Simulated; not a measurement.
# ScS (rocksalt structure)

Level of theory: DFT, PBEsol, scalar-relativistic, no spin polarisation; plane waves to 420 eV with PAW datasets, 10×10×10 k-mesh, Gaussian smearing of 0.05 eV. The datasets are the program's generated set soft_2.

```
Sc S
1.0
     0.00000    2.57306    2.57306
     2.57306    0.00000    2.57306
     2.57306    2.57306    0.00000
Sc S
1 1
Direct
  0.50000 0.50000 0.50000
  0.00000 0.00000 0.00000
```

The start was a prototype's sites filled with these elements; the Crystallography Open Database holds the compound in this structure.

Cell and atoms are those of this level's equilibrium.

Path: Γ–X–U | K–Γ–L–W–X, with Γ = (0.000, 0.000, 0.000), X = (0.500, 0.000, 0.500), U = (0.625, 0.250, 0.625), K = (0.375, 0.375, 0.750), L = (0.500, 0.500, 0.500), W = (0.500, 0.250, 0.750) in reciprocal vectors of the calculation's cell.

Bands as a text map, energy in eV from the Fermi level (dashes), each leg drawn with the same width:
```
  2.86 |     * ***      *     * *        *  *        ***
  2.57 |*         ******    *  *      *      *   ****   
  2.29 |    *************          *   **   ************
  2.00 |    *        ******            *****  ***  *    
  1.71 |   *        *   ** *          ****       **     
  1.43 |  **      **     **       *  *   **      * **   
  1.14 |       ***       * ***       *    **    *    ***
  0.86 |     **           **        *      *****        
  0.57 | ****              ***   * **           *       
  0.29 | **                 * * *  *                    
  0.00 |**--------------*---**-*--*--------------*------
 -0.29 |*                    *****                      
 -0.57 | *            **                          *     
 -0.86 |  *          *                                  
 -1.14 |            *                              *    
 -1.43 |   *       *                                    
 -1.71 |    *     *                                 *   
 -2.00 |     *   *                                   *  
 -2.29 |      ***                                     **
 -2.57 |                                                
 -2.86 |*                      *                        
 -3.14 | *                    * *                       
 -3.43 |  *                  *   *                      
 -3.71 | * *                 *   *                      
 -4.00 |    *               **    *                     
 -4.29 |     ******         *      *                 ***
 -4.57 |  *      * ***     *        *               **  
 -4.86 |          *   *****       *  *             **   
        Γ      X      UK       Γ       L       W       X
```

Task: By these bands, is it a metal or an insulator, and if it has a gap, where are the band edges on this path?

Result: A metal: bands cross the Fermi level.

With 17 valence electrons in the calculation's cell and no magnetic order, the bands, two electrons each, can't all be full or empty: band theory demands a metal. (Only strong correlation, outside this picture, could make a Mott insulator of it.) A formal count (Sc³⁺, S²⁻) leaves 1 electron a formula unit beyond the anions' closed shells. It goes into the bands above the anion p states, which fits the metal found.

Spin polarisation wasn't tried.

Run time: the PBEsol single point behind this (2 atoms in its input) took 2.7 s of wall time on 4 threads (processor not recorded). Command: `dft run input.yaml --threads 4 --pin off --max-ram 4096MiB --backend cpu --events-out ev --progress --plain --runs-dir out`. The program was a development build.
